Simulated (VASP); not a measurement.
# BaO in VASP: relaxation of the atoms with PBE+D3(BJ)

Aim: the relaxation of the atoms of BaO with PBE+D3(BJ).

All numbers are computed with VASP 6.6.1; they aren't measurements. Logs are shortened: lines on timing, memory, paths and dates and some standing lists are left out, and cuts for length are marked.

## Step 1: The slab as given

The cell holds a slab with vacuum, 12 atoms: a = 3.938 Å, b = 3.938 Å, c = 27.923 Å, α = 90.00°, β = 90.00°, γ = 90.00°.

The cell was built by a generator and needn't be a form met in nature.

## Step 2: Relaxation of the atoms, PBE+D3(BJ)

INCAR

```
PREC = Accurate
ENCUT = 520
EDIFF = 1E-6
ISMEAR = 0
SIGMA = 0.03
LREAL = F
LASPH = T
NELM = 120
ALGO = Fast
ISIF = 2
LWAVE = F
LCHARG = F
LDIPOL = T
IDIPOL = 3
DIPOL = 0.5 0.5 0.500
GGA = PE
IVDW = 12
IBRION = 2
NSW = 90
EDIFFG = -0.01
KPAR = 4
```

KPOINTS

```
Automatic mesh
0
Gamma
  7 7 1
```

POSCAR

```
BaO
1.0
    3.9379907700      0.0000000000      0.0000000000
    0.0000000000      3.9379907700      0.0000000000
    0.0000000000      0.0000000000     27.9229000000
Ba O
6 6
Direct
    0.0000000000      0.0000000000      0.2506902900
    0.5000000000      0.5000000000      0.3504141800
    1.0000000000      1.0000000000      0.4501380600
    0.5000000000      0.5000000000      0.5498619400
    1.0000000000      1.0000000000      0.6495858200
    0.5000000000      0.5000000000      0.7493097100
    0.5000000000      0.5000000000      0.2506902900
    0.0000000000      1.0000000000      0.3504141800
    0.5000000000      0.5000000000      0.4501380600
    0.0000000000      1.0000000000      0.5498619400
    0.5000000000      0.5000000000      0.6495858200
    0.0000000000      1.0000000000      0.7493097100
```

Potentials or basis: VASP PAW PBE potentials, release 64 (Ba_sv, O).

Command:

```
> cat potpaw_PBE.64/Ba_sv/POTCAR potpaw_PBE.64/O/POTCAR > POTCAR
> mpirun -np 4 vasp_std > vasp.out
```

OUTCAR:

```text
PREC = Accurate
   ENCUT = 520
   EDIFF = 1E-6
   ISMEAR = 0
   LREAL = F
   LASPH = T
   NELM = 120
   ISIF = 2
   GGA = PE
   IVDW = 12
   IBRION = 2
   NSW = 90
   EDIFFG = -0.01
 IVDW          = 12

 ion  position               nearest neighbor table
   1  0.000  0.000  0.251-   7 2.78   7 2.78   7 2.78   7 2.78   8 2.78   2 3.94   2 3.94   2 3.94
                             2 3.94
   2  0.500  0.500  0.350-   9 2.78   8 2.78   8 2.78   8 2.78   8 2.78   7 2.78   3 3.94   3 3.94
                             3 3.94   3 3.94   1 3.94   1 3.94   1 3.94   1 3.94
   3  0.000  0.000  0.450-   8 2.78  10 2.78   9 2.78   9 2.78   9 2.78   9 2.78   4 3.94   4 3.94
                             2 3.94   4 3.94   2 3.94   2 3.94   4 3.94   2 3.94
   4  0.500  0.500  0.550-   9 2.78  11 2.78  10 2.78  10 2.78  10 2.78  10 2.78   5 3.94   5 3.94
                             3 3.94   5 3.94   3 3.94   3 3.94   5 3.94   3 3.94
   5  0.000  0.000  0.650-  10 2.78  11 2.78  11 2.78  11 2.78  11 2.78  12 2.78   4 3.94   4 3.94
                             4 3.94   4 3.94   6 3.94   6 3.94   6 3.94   6 3.94
   6  0.500  0.500  0.749-  12 2.78  12 2.78  12 2.78  12 2.78  11 2.78   5 3.94   5 3.94   5 3.94
                             5 3.94
   7  0.500  0.500  0.251-   1 2.78   1 2.78   1 2.78   1 2.78   2 2.78
   8  0.000  0.000  0.350-   3 2.78   2 2.78   2 2.78   2 2.78   2 2.78   1 2.78
   9  0.500  0.500  0.450-   2 2.78   4 2.78   3 2.78   3 2.78   3 2.78   3 2.78
  10  0.000  0.000  0.550-   3 2.78   5 2.78   4 2.78   4 2.78   4 2.78   4 2.78
  11  0.500  0.500  0.650-   4 2.78   5 2.78   5 2.78   5 2.78   5 2.78   6 2.78
  12  0.000  0.000  0.749-   6 2.78   6 2.78   6 2.78   6 2.78   5 2.78

  LATTYP: Found a simple tetragonal cell.
 ALAT       =     3.9379907700
 C/A-ratio  =     7.0906463806

  Lattice vectors:

 A1 = (   3.9379907700,   0.0000000000,   0.0000000000)
 A2 = (   0.0000000000,   3.9379907700,   0.0000000000)
 A3 = (   0.0000000000,   0.0000000000,  27.9229000000)

Analysis of symmetry for initial positions (statically):
=====================================================================
 Subroutine PRICEL returns:
 Original cell was already a primitive cell.

 Routine SETGRP: Setting up the symmetry group for a
 simple tetragonal supercell.

 Subroutine GETGRP returns: Found 16 space group operations
 (whereof  8 operations were pure point group operations)
 out of a pool of 16 trial point group operations.

The static configuration has the point symmetry C_4v.
 The point group associated with its full space group is D_4h.

Analysis of symmetry for dynamics (positions and initial velocities):
=====================================================================
 Subroutine PRICEL returns:
 Original cell was already a primitive cell.

 Routine SETGRP: Setting up the symmetry group for a
 simple tetragonal supercell.

 Subroutine GETGRP returns: Found 16 space group operations
 (whereof  8 operations were pure point group operations)
 out of a pool of 16 trial point group operations.

The dynamic configuration has the point symmetry C_4v.
 The point group associated with its full space group is D_4h.

 Subroutine INISYM returns: Found 16 space group operations
 (whereof  8 operations are pure point group operations),
 and found     1 'primitive' translations

----------------------------------------------------------------------------------------

                                     Primitive cell

  volume of cell :     433.0219

  direct lattice vectors                    reciprocal lattice vectors
     3.937990770  0.000000000  0.000000000     0.253936603  0.000000000  0.000000000
     0.000000000  3.937990770  0.000000000     0.000000000  0.253936603  0.000000000
     0.000000000  0.000000000 27.922900000     0.000000000  0.000000000  0.035812899

  length of vectors
     3.937990770  3.937990770 27.922900000     0.253936603  0.253936603  0.035812899

  position of ions in fractional coordinates (direct lattice)
     0.000000000  0.000000000  0.250690290
     0.500000000  0.500000000  0.350414180
     0.000000000  0.000000000  0.450138060
     0.500000000  0.500000000  0.549861940
     0.000000000  0.000000000  0.649585820
     0.500000000  0.500000000  0.749309710
     0.500000000  0.500000000  0.250690290
     0.000000000  0.000000000  0.350414180
     0.500000000  0.500000000  0.450138060
     0.000000000  0.000000000  0.549861940
     0.500000000  0.500000000  0.649585820
[... 61 lines left out ...]
   NGX,Y,Z   is equivalent  to a cutoff of  12.66, 12.66, 12.50 a.u.
   NGXF,Y,Z  is equivalent  to a cutoff of  25.33, 25.33, 25.01 a.u.
 SYSTEM =  unknown system
   PREC   = accura    normal or accurate (medium, high low for compatibility)
   ISTART =      0    job   : 0-new  1-cont  2-samecut
   ICHARG =      2    charge: 1-file 2-atom 10-const
   ISPIN  =      1    spin polarized calculation?
   LNONCOLLINEAR =      F non collinear calculations
   LSORBIT =      F    spin-orbit coupling
   LASPH  =      T    aspherical Exc in radial PAW
   ENCUT  =  520.0 eV  38.22 Ry    6.18 a.u.   7.32  7.32 51.92*2*pi/ulx,y,z
   NELM   =    120;   NELMIN=  2; NELMDL= -5     # of ELM steps
   EDIFF  = 0.1E-05   stopping-criterion for ELM
   LREAL  =      F    real-space projection
   EDIFFG = -.1E-01   stopping-criterion for IOM
   NSW    =     90    number of steps for IOM
   IBRION =      2    ionic relax: 0-MD 1-quasi-New 2-CG
   NFREE  =      1    steps in history (QN), initial steepest desc. (CG)
   ISIF   =      2    stress and relaxation
   ISYM   =      2    0-nonsym 1-usesym 2-fastsym
   POTIM  = 0.5000    time-step for ionic-motion
   TEBEG  =    0.0;   TEEND  =   0.0 temperature during run
   PSTRESS=    0.0 pullay stress
   NELECT =      96.0000    total number of electrons
   NUPDOWN=      -1.0000    fix difference up-down
   EMIN   =  10.00;   EMAX   =-10.00  energy-range for DOS
   EFERMI =   0.00;   METHOD = LEGACY
   ISMEAR =     0;   SIGMA  =   0.03  broadening in eV -4-tet -1-fermi 0-gaus
   EFERMI_NEDOS =   21; number of points for ismear=-14 and -15
   IALGO  =     68    algorithm
   IMIX   =      4    mixing-type and parameters
     AMIX     =   0.40;   BMIX     =  1.00
     AMIX_MAG =   1.60;   BMIX_MAG =  1.00
  volume/ion in A,a.u.               =      36.09       243.51
  Fermi-wavevector in a.u.,A,eV,Ry     =   0.990821  1.872380 13.357201  0.981727
  Thomas-Fermi vector in A             =   2.122519
   LORBIT       =      0    0 simple, 1 ext, 2 COOP (PROOUT), +10 PAW based schemes
   GGA     = PE    functional components
   LHFCALC =     F    Hartree Fock is set to
   AEXX    =    0.0000 exact exchange contribution
   IVDW    =    12    specifies the selected vdW correction
   LEPSILON=     F    determine dielectric tensor
   LRPA    =     F    only Hartree local field effects (RPA)
 conjugate gradient relaxation of ions
 non-spin polarized calculation
 RMM-DIIS sequential band-by-band and
 Gauss-broadening in eV      SIGMA  =   0.03
  energy-cutoff  :      520.00
  volume of cell :      433.02
 maximum number of plane-waves:     11743
 NGX is ok and might be reduce to    30
   NGX = 15   NGY = 15   NGZ =103

--------------------------------------- Ionic step        1  -------------------------------------------

 number of electron      95.9999990 magnetization

 Free energy of the ion-electron system (eV)
  ---------------------------------------------------
  ext. energy  EPLUGINS =         0.00000000
  ---------------------------------------------------
  free energy    TOTEN  =       -70.13542256 eV

  energy without entropy =      -70.13542256  energy(sigma->0) =      -70.13542256

------------------------ aborting loop because EDIFF is reached ----------------------------------------

 Edisp (eV)   -2.23537

 E8    (eV) :    -1.1700
[... 135 lines left out ...]
  FREE ENERGIE OF THE ION-ELECTRON SYSTEM (eV)
  ---------------------------------------------------
  free  energy   TOTEN  =       -72.4439213513 eV

  energy  without entropy=      -72.4439213513  energy(sigma->0) =      -72.44392135

 E-fermi :  -0.0773     XC(G=0):  -6.1928

 val. band max:       -0.2105006427   @ k =   0.4286   0.4286   0.0000
 cond. band min:       1.8990062078   @ k =   0.0000   0.0000   0.0000
 fundamental gap:      2.1095068504
 Fermi energy:        -0.0772667058

 k-point     1 :       0.0000    0.0000    0.0000
  band No.  band energies     occupation
      1     -26.2325      2.00000
      2     -26.2303      2.00000
      3     -26.1674      2.00000
      4     -26.0289      2.00000
      5     -25.7932      2.00000
      6     -25.7849      2.00000
[... 589 lines left out ...]
     56       4.5885      0.00000
     57       5.1068      0.00000

[... ionic steps 4 to 9 ...]

--------------------------------------- Ionic step       10  -------------------------------------------

 number of electron      95.9999997 magnetization

------------------------ aborting loop because EDIFF is reached ----------------------------------------
[... 45 lines left out ...]
--------------------------------------- Ionic step       11  -------------------------------------------

 number of electron      95.9999997 magnetization

 dipolmoment           0.000000      0.000000      0.000000 electrons x Angstroem

------------------------ aborting loop because EDIFF is reached ----------------------------------------

 Edisp (eV)   -2.23817

 E8    (eV) :    -1.1708
[... 41 lines left out ...]
--------------------------------------- Ionic step       12  -------------------------------------------

 number of electron      95.9999997 magnetization

 dipolmoment           0.000000      0.000000     -0.000000 electrons x Angstroem

 Free energy of the ion-electron system (eV)
  ---------------------------------------------------
  ext. energy  EPLUGINS =         0.00000000
  ---------------------------------------------------
  free energy    TOTEN  =       -70.24911223 eV

  energy without entropy =      -70.24911223  energy(sigma->0) =      -70.24911223

 E-fermi :   0.0151     XC(G=0):  -6.1927

 val. band max:       -0.2111696324   @ k =   0.4286   0.4286   0.0000
 cond. band min:       1.8918218267   @ k =   0.0000   0.0000   0.0000
 fundamental gap:      2.1029914592
 Fermi energy:         0.0150555641

 k-point     1 :       0.0000    0.0000    0.0000
  band No.  band energies     occupation
      1     -26.2364      2.00000
      2     -26.2349      2.00000
      3     -26.1505      2.00000
      4     -26.0086      2.00000
      5     -25.7976      2.00000
      6     -25.7876      2.00000
[... 589 lines left out ...]
     56       4.5873      0.00000
     57       5.0977      0.00000

------------------------ aborting loop because EDIFF is reached ----------------------------------------

 vacuum level on the upper side and lower side of the slab       (xc-potential included)        -0.157        -0.157

 Edisp (eV)   -2.23817

 E8    (eV) :    -1.1708

  FORCE on cell =-STRESS in cart. coord.  units (eV):
  Direction    XX          YY          ZZ          XY          YZ          ZX
  --------------------------------------------------------------------------------------
  -------------------------------------------------------------------------------------
  Total      -2.35452    -2.35452    -0.39924     0.00000     0.00000     0.00000
  in kB      -8.71169    -8.71169    -1.47718     0.00000     0.00000     0.00000
  external pressure =       -6.30 kB  Pullay stress =        0.00 kB
[... 27 lines left out ...]
  FREE ENERGIE OF THE ION-ELECTRON SYSTEM (eV)
  ---------------------------------------------------
  free  energy   TOTEN  =       -72.4872852674 eV

  energy  without entropy=      -72.4872852674  energy(sigma->0) =      -72.48728527

 reached required accuracy - stopping structural energy minimisation

 vacuum level on the upper side and lower side of the slab         2.739         2.739
```

Wall time 22 min (4 MPI ranks of Intel Xeon Platinum 8488C (Sapphire Rapids), shared host); peak memory 0.61 GiB.

Results:

```
Free energy                  : -72.4873 eV
Energy gained by relaxing    : 9.7 meV/atom
Ionic steps                  : 12
Largest force after relaxing : 0.010 eV/Å
Band gap on the k mesh       : 2.10 eV, indirect (least direct gap 2.16 eV)
Dispersion energy per atom   : -0.187 eV
```

Forces in eV/Å, atoms in the order of the input:
```
Ba   0.000  0.000  0.008
Ba   0.000  0.000  0.009
Ba   0.000  0.000 -0.010
Ba   0.000  0.000  0.010
Ba   0.000  0.000 -0.009
Ba   0.000  0.000 -0.008
O    0.000  0.000  0.007
O    0.000  0.000 -0.006
O    0.000  0.000 -0.001
O    0.000  0.000  0.001
O    0.000  0.000  0.006
O    0.000  0.000 -0.007
```

The path:
```tsv
step	energy change (eV)	largest force (eV/Å)	pressure (GPa)
1	0.0000	0.5496	-0.81
2	-0.0364	0.3980	-0.82
3	-0.0731	0.3189	-0.87
4	-0.0941	0.2335	-0.82
5	-0.1075	0.1866	-0.73
6	-0.1077	0.1631	-0.74
7	-0.1152	0.0517	-0.64
8	-0.1154	0.0428	-0.62
9	-0.1160	0.0321	-0.62
10	-0.1164	0.0214	-0.62
11	-0.1165	0.0128	-0.63
12	-0.1165	0.0098	-0.63
```

Final structure:
```
CELL_PARAMETERS angstrom
3.93799 0.00000 0.00000
0.00000 3.93799 0.00000
0.00000 0.00000 27.92290
ATOMIC_POSITIONS crystal
Ba 0.00000 0.00000 0.25056
Ba 0.50000 0.50000 0.34944
Ba 0.00000 0.00000 0.45014
Ba 0.50000 0.50000 0.54986
Ba 0.00000 0.00000 0.65056
Ba 0.50000 0.50000 0.74944
O 0.50000 0.50000 0.25565
O 0.00000 0.00000 0.34607
O 0.50000 0.50000 0.45224
O 0.00000 0.00000 0.54776
O 0.50000 0.50000 0.65393
O 0.00000 0.00000 0.74435
```

Levels at points of the mesh, in eV from the valence-band top:
```tsv
k point	band 45	band 46	band 47	band 48	band 49	band 50	band 51	band 52
(0.00, 0.00, 0.00)	-0.06	-0.06	-0.06	-0.06	2.10	2.13	2.22	2.44
```

Caveat: spin-orbit coupling is left out, which moves the levels of the heavy elements.
